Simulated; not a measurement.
Below is a relaxed structure of MgCuC₆N₆. The cell was found from a structure generator's guess, not taken from experiment.

The calculation used DFT PBE, scalar-relativistic, plane waves, PAW. Cutoff 420 eV, Γ-centred mesh, Gaussian smearing, collinear spin.

```cif
data_structure
_symmetry_space_group_name_H-M 'P 1'
_symmetry_Int_Tables_number 1
_cell_length_a 7.4966
_cell_length_b 7.4966
_cell_length_c 7.4966
_cell_angle_alpha 60.000
_cell_angle_beta 60.000
_cell_angle_gamma 60.000
_cell_volume 297.90
loop_
_atom_site_label
_atom_site_type_symbol
_atom_site_fract_x
_atom_site_fract_y
_atom_site_fract_z
_atom_site_occupancy
Mg1 Mg 0.50000 0.50000 0.50000 1
Cu1 Cu 0.00000 0.00000 0.00000 1
C1 C 0.81441 0.18559 0.18559 1
C2 C 0.18559 0.81441 0.18559 1
C3 C 0.18559 0.18559 0.81441 1
C4 C 0.18559 0.81441 0.81441 1
C5 C 0.81441 0.18559 0.81441 1
C6 C 0.81441 0.81441 0.18559 1
N1 N 0.70490 0.29510 0.29510 1
N2 N 0.29510 0.70490 0.29510 1
N3 N 0.29510 0.29510 0.70490 1
N4 N 0.29510 0.70490 0.70490 1
N5 N 0.70490 0.29510 0.70490 1
N6 N 0.70490 0.70490 0.29510 1
```

The zero of energy is the elements' standard structures at the same level (N₂ as a molecule); no fitted shifts are applied.

(1) What space group does it have?

(2) How far does it lie from the elements in energy?

(3) Is it a metal?

(4) Which magnetic moments does it keep?

(5) From what recipe could a structure generator have reached it?

## Answers

(1) Fm-3m (No. 225). Conventional cell: a = 10.602 Å. Mg has 6 N at 2.17 Å; Cu has 6 C at 1.97 Å; C has 1 N at 1.16 Å and 1 Cu at 1.97 Å; around N lie 1 C at 1.16 Å and 1 Mg at 2.17 Å.

(2) +0.49 eV/atom. It can't be a ground state, since the elements alone are lower.

(3) Yes, bands cross the Fermi level on the 6×6×6 mesh.

(4) 0.07 μB per atom net, the space between the atoms included; by site: Cu 0.4 μB.

(5) One such recipe: cyanide-bridged rock-salt net of two metals, 0 guest cations a cell (Fm-3m, No. 225). Other recipes can lead to the same cell.

The last run used collinear spin, a 6×6×6 mesh for its 14-atom cell and Gaussian smearing of 0.10 eV. In such compounds of Cu a zero gap at this level may well be an artefact, since no Hubbard U is applied. The reference form of C is held partly by dispersion forces, which this level lacks. Another magnetic order may lie lower. A structure relaxed within its symmetry needn't be a true minimum.

Wall-clock times with 14 atoms in the input, where recorded: PBE single point, 17 s; PBE cell relaxation (2 runs), 70 to 75 s each. They ran on one thread of Intel Xeon 6975P-C (Granite Rapids). Launch command: `dft run input.yaml --threads 1 --pin off --max-ram 2560MiB --backend cpu --events-out ev --progress --plain --runs-dir out`. This isn't a like-for-like benchmark. The hosts were shared, so the times are rough. The program was a development build.
